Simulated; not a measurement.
Polymorphs of Zr3SeS2

Computed with DFT PBE, scalar-relativistic, plane waves, PAW. All cells share a 420 eV cutoff and Γ-centred k meshes spaced at most about 0.3 Å⁻¹ (about 0.25 or finer for metals, 2π included). No spin polarisation.

Formation energies are uncorrected and refer to the elements' standard structures at the same level.

These are static total energies at zero pressure. Larger cells and other orderings weren't all tried, so the list isn't exhaustive. The reference forms of S and Se are held partly by dispersion forces, which this level lacks.

Invented guesses were relaxed alike, and ends that match in structure were merged. ΔE counts from the first row. Coordination counts S or Se atoms around Zr (for each partner element, those within 1.25 times its shortest distance or 1.15 times the sum of covalent radii, where it is the nearest in units of that sum or under 1.3; a plus sign parts groups by distance over the sum of covalent radii; a slash parts the counts of unlike sites). The ends were matched against large subsets of the Crystallography Open Database and the Materials Project, so a missing match doesn't prove that a structure is unreported.

```
#                               reached from  type and space group  atoms  Å³/atom  coordination  ΔE (meV/atom)  gap on mesh (eV)  in databases
1  Lu2Ga3Cu type (P3m1), changed on relaxing       P-6m2 (No. 187)      6     18.6          Zr 6              0              0.00      no match
2                     Mg3HgAu2 type (P4/mmm)      P4/mmm (No. 123)      6     17.5          Zr 8            103              0.00      no match
3                     LaAl3Pd2 type (P6/mmm)      P6/mmm (No. 191)      6     21.1        Zr 4+4            500              0.00      no match
4                                random cell         Cmmm (No. 65)      6     22.7    Zr 2+2/4+4            672              0.00      no match
5                                random cell      P6/mmm (No. 191)      6     30.7          Zr 2           1618              0.00      no match
```

The lowest: Space group P-6m2 (No. 187), hexagonal, a = 3.513 Å, c = 10.459 Å. Zr on a site of symmetry 3m has 3 S at 2.65 Å and 3 Se at 2.75 Å; Zr on a site of symmetry -6m2 has 6 S at 2.62 Å; Se is surrounded by 6 Zr at 2.75 Å; S is surrounded by 6 Zr at 2.62–2.65 Å. Its energy over the elements is −1.37 eV/atom. It lies below the elements, which doesn't yet make it stable against other compounds or structures. An observed structure of this formula, if there is one, may be missing.

```yaml
crystal:
  lattice:
    - [3.51257, 0.00000, 0.00000]
    - [-1.75628, 3.04197, 0.00000]
    - [0.00000, 0.00000, 10.45947]
  atoms:
    - { symbol: Zr, position: [0.66667, 0.33333, 0.17777] }
    - { symbol: Zr, position: [0.66667, 0.33333, 0.82223] }
    - { symbol: Zr, position: [0.00000, 0.00000, 0.50000] }
    - { symbol: Se, position: [0.00000, 0.00000, 0.00000] }
    - { symbol: S, position: [0.33333, 0.66667, 0.34065] }
    - { symbol: S, position: [0.33333, 0.66667, 0.65934] }
```

The second: Space group P4/mmm (No. 123), tetragonal, a = 3.270 Å, c = 9.818 Å. Zr on a site of symmetry 4mm has 4 S at 2.81 Å, 4 Se at 2.87 Å and 6 Zr at 3.21–3.40 Å; Zr on a site of symmetry 4/mmm is surrounded by 8 S at 2.82 Å and 6 Zr at 3.21–3.27 Å; Se is surrounded by 8 Zr at 2.87 Å, 4 Se at 3.27 Å and 2 S at 3.30 Å; S is surrounded by 8 Zr at 2.81–2.82 Å, 5 S at 3.22–3.27 Å and 1 Se at 3.30 Å. Counting S or Se atoms around Zr, the first has Zr 6 and the second has Zr 8. Shaken at random and relaxed again, row 1 came back. Cells without such a test can be saddle points.

```cif
data_structure
_symmetry_space_group_name_H-M 'P4/mmm'
_symmetry_Int_Tables_number 123
_cell_length_a 3.2695
_cell_length_b 3.2695
_cell_length_c 9.8177
_cell_angle_alpha 90.000
_cell_angle_beta 90.000
_cell_angle_gamma 90.000
_cell_volume 104.95
loop_
_atom_site_label
_atom_site_type_symbol
_atom_site_symmetry_multiplicity
_atom_site_Wyckoff_symbol
_atom_site_fract_x
_atom_site_fract_y
_atom_site_fract_z
_atom_site_occupancy
Zr1 Zr 2 h 0.50000 0.50000 0.17310 1
Zr2 Zr 1 d 0.50000 0.50000 0.50000 1
Se1 Se 1 a 0.00000 0.00000 0.00000 1
S1 S 2 g 0.00000 0.00000 0.33616 1
```

Some structure types and database cells were kept out of the candidates from the start, so a known form may be missing.
